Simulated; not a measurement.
The calculation used an electronic-structure code, DFT PBE, scalar-relativistic, plane waves, PAW. Settings: cutoff 420 eV, Γ-centred meshes spaced at most about 0.3 Å⁻¹, and about 0.25 Å⁻¹ or finer for metals (2π included), Gaussian smearing. No spin polarisation.

All energies are static (0 K, no zero-point motion).

Question: Order these relaxed structures of Hf3Cd by energy, lowest first, with the energy over the lowest of them.
A.

Space group Fm-3m (No. 225). a = 7.011 Å, b = 7.011 Å, c = 7.011 Å, α = 90.00°, β = 90.00°, γ = 90.00°
| atom | site | symmetry | x | y | z |
| --- | --- | --- | --- | --- | --- |
| Hf | 8c | -43m | 0.2500 | 0.7500 | 0.7500 |
| Hf | 4b | m-3m | 0.5000 | 0.0000 | 0.0000 |
| Cd | 4a | m-3m | 0.0000 | 0.0000 | 0.0000 |

B.

Space group Pm-3m (No. 221). a = 4.421 Å, b = 4.421 Å, c = 4.421 Å, α = 90.00°, β = 90.00°, γ = 90.00°
```
atom  site  symmetry       x       y       z
  Hf    3c    4/mm.m  0.0000  0.5000  0.5000
  Cd    1a      m-3m  0.0000  0.0000  0.0000
```

Answer: B (0 meV/atom), A (169 meV/atom). Forms: B Cu3Au (L1_2) type, Pm-3m; A BiF3 (D0_3) type, Fm-3m. Counting all near atoms (those within 1.25 times the shortest distance at each site; a plus sign parts nearer from farther groups): B has Hf 12, Cd 12; A has Hf 8+6, Cd 8+6. Both come from invented guesses.

Spin–orbit coupling, which can matter for Hf, is left out. Cells relaxed within their symmetry can be saddle points. Some types were kept out of the candidates beforehand, so the set may lack a known form.
